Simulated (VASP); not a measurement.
A run of VASP 6.6.1 is set up as follows.

Contents of POSCAR:

```
MgSe
1.0
   -0.0751105944      2.7362693762      2.7362693762
    2.7362693762     -0.0751105944      2.7362693762
    2.6611587818      2.6611587818      0.0000000000
Mg Se
1 1
Direct
    0.0000000000      0.0000000000      0.0000000000
    0.5000000000      0.5000000000      0.5000000000
```

INCAR.step1

```
PREC = Accurate
ENCUT = 520
ISMEAR = 0
SIGMA = 0.01
LREAL = False
LASPH = True
NELM = 100
NBANDS = 11
GGA = PE
ALGO = Normal
EDIFF = 1E-4
LWAVE = True
LCHARG = False
```

INCAR.step2

```
PREC = Accurate
ENCUT = 520
EDIFF = 1E-7
ISMEAR = 0
SIGMA = 0.01
LREAL = False
LASPH = True
NELM = 100
ALGO = Normal
ISIF = 2
LWAVE = False
LCHARG = False
METAGGA = R2SCAN
LMIXTAU = True
NBANDS = 11
ISTART = 1
```

KPOINTS

```
Automatic mesh
0
Gamma
  8 8 8
```

Potentials or basis: VASP PAW PBE potentials, release 64 (Mg, Se).

The run is started by

```sh
$ cat potpaw_PBE.64/Mg/POTCAR potpaw_PBE.64/Se/POTCAR > POTCAR
$ cp INCAR.step1 INCAR
$ mpirun -np 1 vasp_std > vasp.out
$ cp INCAR.step2 INCAR
$ mpirun -np 1 vasp_std > vasp.out
```

Estimate the band gap on the k mesh.

2.07 eV, indirect (least direct gap 3.08 eV).

Predict the pressure.

-0.2 GPa.

Stress tensor (GPa, compression positive):
```
-0.16  2.69  0.00
 2.69 -0.16  0.00
 0.00  0.00 -0.40
```

Caveat: the PAW data sets were made with another functional, which shifts forces and pressure a little. A k mesh can miss the band edges.

Timing: the r2SCAN single point behind this (2 atoms in its input) took 2.2 min (wall time) on one MPI rank of Intel Xeon Platinum 8488C (Sapphire Rapids). The host was shared with other jobs.
